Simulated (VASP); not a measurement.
Wanted: the native input for a VASP 6.6.1 run.

* Task: work function
* Functional: PBEsol
* Potentials or basis: VASP PAW PBE potentials, release 64 (Na_pv, Cl)
* Cutoff: 520 eV
* k mesh: 7 × 5 × 1
* Occupations: gaussian, width 0.03 eV
* Spin: no spin polarisation
* Dipole correction: yes
* Further INCAR settings: ALGO = Fast; EDIFF = 1e-06

The structure of NaCl lies in POSCAR:

```
NaCl                                    
1.0
    3.9618627500      0.0000000000      0.0000000000
    0.0000000000      5.6029200000      0.0000000000
    0.0000000000      0.0000000000     27.8665266400
  Na              Cl            
     8     8
Direct
     0.0000000000000000    0.0000000000000000    0.2570549378334573
     0.5000000000000000    0.5000000000000000    0.3182832657654341
     0.0000000000000000    0.0000000000000000    0.3945013766951586
     0.5000000000000000    0.5000000000000000    0.4633267416831396
     0.0000000000000000    0.0000000000000000    0.5366732583168600
     0.5000000000000000    0.5000000000000000    0.6054986233048413
     0.0000000000000000    0.0000000000000000    0.6817167342345659
     0.5000000000000000    0.5000000000000000    0.7429450621665427
     0.0000000000000000    0.5000000000000000    0.2501387962736508
     0.5000000000000000    0.0000000000000000    0.3224126909305409
     0.0000000000000000    0.5000000000000000    0.3923178160530569
     0.5000000000000000    0.0000000000000000    0.4648597733962553
     0.0000000000000000    0.5000000000000000    0.5351402266037449
     0.5000000000000000    0.0000000000000000    0.6076821839469430
     0.0000000000000000    0.5000000000000000    0.6775873090694592
     0.5000000000000000    0.0000000000000000    0.7498612037263489
```

The cell was built by a generator and needn't be a form met in nature.

The input as run:

INCAR

```
PREC = Accurate
ENCUT = 520
EDIFF = 1E-6
ISMEAR = 0
SIGMA = 0.03
LREAL = F
LASPH = T
NELM = 80
ALGO = Fast
ISIF = 2
LWAVE = F
LCHARG = T
LDIPOL = T
IDIPOL = 3
DIPOL = 0.5 0.5 0.500
GGA = PS
LVHAR = T
LVACPOTAV = T
KPAR = 4
```

KPOINTS

```
regular mesh
0
Gamma
  7 5 1
```

Potentials or basis: VASP PAW PBE potentials, release 64 (Na_pv, Cl).

The run is started by

```sh
$ cat potpaw_PBE.64/Na_pv/POTCAR potpaw_PBE.64/Cl/POTCAR > POTCAR
$ mpirun -np 4 vasp_std > vasp.out
```

Results of the run:

* Largest force: 0.007 eV/Å
* Band gap on the k mesh: 4.37 eV, direct
* Ionisation potential of the upper face: 6.25 eV

Caveat: the PAW data sets were made with another functional, which shifts forces and pressure a little.

Run time: 3.6 min on 4 MPI ranks on Intel(R) Xeon(R) 6975P-C (Granite Rapids), on a shared host, peak memory 0.72 GiB a rank.
